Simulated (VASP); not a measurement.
Results of a VASP single-point calculation on BAs (strained zincblende)

POSCAR

```
B  As
 1.0000000000000000
     0.0422563277000000    2.4341239313999998    2.4341239313999998
     2.4341239313999998    0.0422563277000000    2.4341239313999998
     2.4341239313999998    2.4341239313999998    0.0422563277000000
 B   As
   1   1
Cartesian
  0.0026891203378768  0.0026891203378768  0.0026891203378768
  1.2249369272871229  1.2249369272871229  1.2249369272871229
```

```
gap between bands v and c : 1.32 eV
least direct gap          : 2.98 eV
```

Band v is the last that the valence electrons fill when counted band by band, and c is the next. Levels in eV from the top of v:

```json
{"point": "Γ", "v−1": "0.00", "v": "0.00", "c": "2.98", "c+1": "3.50"}
{"point": "X", "v−1": "-4.36", "v": "-4.11", "c": "1.44", "c+1": "1.81"}
{"point": "K", "v−1": "-6.04", "v": "-3.74", "c": "2.07", "c+1": "6.09"}
{"point": "L", "v−1": "-2.02", "v": "-1.97", "c": "2.60", "c+1": "4.82"}
{"point": "W", "v−1": "-5.60", "v": "-5.31", "c": "5.56", "c+1": "6.20"}
```

Task: Which of these levels of theory gave these results?
A. PBE0
B. PBEsol
C. LDA
D. r²SCAN
E. PBE
F. HSE06
G. PBE with spin–orbit coupling

Result: D.

The INCAR was:

```
IBRION = -1
METAGGA = R2SCAN
EDIFF = 1E-7
LASPH = .TRUE.
NELM = 120
LCHARG = .TRUE.
LWAVE = .FALSE.
NSW = 0
ISMEAR = 0
SIGMA = 0.01
ENCUT = 520
LELF = .TRUE.
ISIF = 2
NBANDS = 11
PREC = Accurate
LREAL = .FALSE.
ALGO = Normal
```

Timing: the r2SCAN single point behind this (2 atoms in its input) took 2.6 min of wall time on one MPI rank of Intel Xeon Platinum 8488C. The command was `mpirun -np 1 vasp_std`. The host was shared with other jobs.
